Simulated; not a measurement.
Level of theory: DFT PBE, scalar-relativistic, plane waves, PAW, and for the lanthanide a 4f-in-core norm-conserving potential. Settings: cutoff 690 eV, Γ-centred meshes spaced at most about 0.3 Å⁻¹, and about 0.25 Å⁻¹ or finer for metals (2π included), Gaussian smearing. No spin polarisation.

Formation energies are uncorrected and refer to the elements' standard structures at the same level (O₂ as a molecule).

These are static total energies at zero pressure. Larger cells and other orderings weren't all tried, so the list isn't exhaustive. An odd number of valence electrons (the lanthanide is held trivalent, its 4f shell in the core) allows no gap without spin; another valence of the lanthanide, a larger cell or a magnetic state could open one. The cell is a metal run without spin; a magnetic state may lie lower.

A search for HoO3 gave 6 distinct relaxed structures. Coordination counts O atoms around Ho (those within 1.25 times the shortest such distance or 1.15 times the sum of covalent radii, 1.27 where that leaves under three). Cells relaxed within their symmetry can be saddle points.

Question: What is the best candidate for HoO3?

Answer: The one with space group P-6m2 (No. 187), reached from: MgSn3 type (P-6m2). It has a = 3.966 Å, c = 4.352 Å, 14.8 Å³/atom, no gap on the mesh. Around Ho lie 2 O at 2.18 Å and 6 O at 2.41 Å; O on a site of symmetry -6m2 has 2 Ho at 2.18 Å and 6 O at 2.70 Å; O on a site of symmetry 3m has 1 O at 1.48 Å, 3 Ho at 2.41 Å and 3 O at 2.70 Å. Its energy over the elements is −1.53 eV/atom. Whether it is stable depends on the other phases of the system, which aren't compared here. An observed structure of this formula, if there is one, may be missing.

```
Ho O
1.0
     3.96611    0.00000    0.00000
    -1.98305    3.43475    0.00000
     0.00000    0.00000    4.35159
Ho O
1 3
Direct
  0.00000 0.00000 0.50000
  0.00000 0.00000 0.00000
  0.66667 0.33333 0.66998
  0.66667 0.33333 0.33002
```

Question: How much higher is the P-3m1 structure with 13.6 Å³/atom and coordination Ho 8 (reached from: LuF3 type (P-3m1))?

Answer: 274 meV/atom. It has no gap on its mesh.

Question: How much higher is the Pm-3m structure with 21.5 Å³/atom and coordination Ho 6 (reached from: random cell)?

Answer: 0.55 eV/atom. It has the ReO3 type. It has no gap on its mesh.

Some candidate types were left out of the draw beforehand, so a known form may be missing.

The lanthanide is trivalent by construction, without f bands, f moments or other valences. The reference runs of the other elements, and any phases without the lanthanide, used 420 eV, which shifts energies against them by under 10 meV/atom. The lanthanide's reference is the lowest of its hcp, dhcp and fcc cells.
